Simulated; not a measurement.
## Two states of FeO

```xyz
4
Lattice="2.3022 2.3022 0.0000 -2.3022 2.3022 0.0000 0.0000 0.0000 4.6045" Properties=species:S:1:pos:R:3 pbc="T T T"
Fe    0.0000    0.0000    0.0000
Fe    0.0000    2.3022    2.3022
O     1.1511    1.1511    1.1511
O    -1.1511    1.1511    3.4534
```

The numbers come from plane-wave PAW DFT: PBE, with U_eff = 6.58 eV on Fe d (all-electron-ortho-atomic projectors), 420 eV, 6×6×4 (shifted by 0, 0, 0.5 steps) k points, fermi-dirac occupations (width 0.1 eV). Nothing was relaxed.

State A: Fe1 down, Fe2 up (collinear spin). State B: Fe1 up, Fe2 up (collinear spin).

Q: Which state is lower, and how do they differ?

A: State A is lower by 55.5 meV an atom at zero smearing.

| state | free energy (meV/atom) | largest moment in a small sphere (μB) | net moment (μB/cell) | gap on mesh (eV) | pressure (GPa) | largest force (eV/Å) |
| --- | --- | --- | --- | --- | --- | --- |
| A | 0.0 | 3.30 | 0.00 | 1.77 | 13.4 | 0.00 |
| B | 55.4 | 3.34 | 8.00 | 0.81 | 16.7 | 0.00 |

Origin: a known structure type with other elements, at an estimated volume, so it need not be a known compound. Caveats: atoms or cell far from equilibrium; the mesh misses a band edge that the path finds; gaps of Fe, Co and Ni magnets come out low on these datasets; an odd or shifted mesh can miss the band edges, so this level's true gap may be smaller.

Time and hardware: of two timed runs behind this (inputs of 4 atoms), the shorter took 57 s of wall time and the longer 61 s, on one thread (processor not recorded). The program was a development build.
